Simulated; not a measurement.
A crystal relaxed with r2SCAN+rVV10 has space group P4/nmm:1 (No. 129) and a = 3.887 Å, c = 7.375 Å.

```
atom  site       x       y       z
   O    2a  0.5000  0.5000  0.0000
  Xx    2c  0.5000  0.0000  0.8300
  Cl    2c  0.5000  0.0000  0.3508
```

r2SCAN gives an indirect gap of 3.02 eV, from Z–R (0.82 of the way from Z) to Z; the least direct gap is 3.46 eV at Z. With HSE06 the valence top lies at Z–R (0.82 of the way from Z) and the conduction bottom at Z, 3.58 eV higher; the smallest vertical gap, at Z, is 4.12 eV. The PBE gap is indirect, 2.61 eV (Z–R (0.80 of the way from Z) to Z), below the direct gap of 3.01 eV at Z. Meshes: r2SCAN 6×6×4, HSE06 4×4×2, PBE 6×6×4. r2SCAN's ε∞ is 6.0 along x and y, 4.7 along z.

Question: Which element is Xx?
A. Bi
B. Sb
C. P
D. N

Answer: A. Xx is Bi: BiOCl in the PbFCl structure. O is surrounded by 4 Bi at 2.31 Å and 4 Cl at 3.24 Å; Bi is surrounded by 4 O at 2.31 Å and 4 Cl at 3.05 Å; Cl is surrounded by 4 Bi at 3.05 Å and 4 O at 3.24 Å.

The calculation is spin-unpolarised, and the structure need not be a phase that has been made.

Spin-orbit coupling is left out; in compounds of Pb, Bi, Tl or Hg it can lower a gap by up to about 1 eV, split its edges or invert the bands.

Where an edge lies off the special points, it is a point of the mesh or the k point where a search put PBE's edge or least direct gap, reused for the other functionals, whose own edges may lie a little apart; PBE's own value is read along its path and can be a few hundredths of an eV high.

The meshes of the hybrids are coarse, so their gaps aren't converged to the digits shown.

Cost: 8 timed runs behind this (inputs of 6 atoms) took 2.5 to 84 s of wall time each (median 25 s), on 4 threads of Arm Neoverse V1. Of these: PBE band structure, 3.7 s; r2SCAN single point, 5.1 s; r2SCAN+rVV10 relaxation, 36 s; HSE06 single point, 39 s. Launch command: `dft run input.yaml --threads 4 --pin off --max-ram 7372MiB --backend cpu --events-out ev --progress --plain --runs-dir out`. This isn't a like-for-like benchmark. The hosts were shared, and the program was a development build.
